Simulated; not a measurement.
Relativity in LaN

```
La N
1.0
     0.00000    2.80644    2.80644
     2.80644    0.00000    2.80644
     2.80644    2.80644    0.00000
La N
1 1
Direct
  0.00000 0.00000 0.00000
  0.25000 0.25000 0.25000
```

Atoms are numbered in the order listed.

The cell was built from the zincblende type and relaxed in the same program, and has space group F-43m; it needn't be a known or the stable phase.

One fixed cell is solved with PBE by frozen-core PAW under different relativistic treatments. Pressure is positive in compression.

Settings: a Γ-centred 11×11×11 k mesh, Fermi–Dirac smearing of 0.05 eV, cutoff 420 eV, no spin polarisation.

```csv
setting,P (GPa),gap over the k mesh and a high-symmetry path (eV),"lowest level at Γ above −25 eV, from the valence-band top or, without a gap, the Fermi level (eV)"
scalar-relativistic,0.00,1.17,-14.24
with spin–orbit coupling,?,?,-16.06
```

Give the missing entry: row "with spin–orbit coupling", column "P (GPa)".

-0.06.

Fill in "gap over the k mesh and a high-symmetry path (eV)" for the row "with spin–orbit coupling".

1.09.

Of two timed runs behind this (inputs of 2 atoms), the shorter took 17 s of wall time and the longer 33 s, on one thread (processor not recorded). Launch command of the longer: `dft run input.yaml --threads 1 --pin off --max-ram 2048MiB --backend cpu --events-out ev --progress --plain --runs-dir out`. The program was a development build.
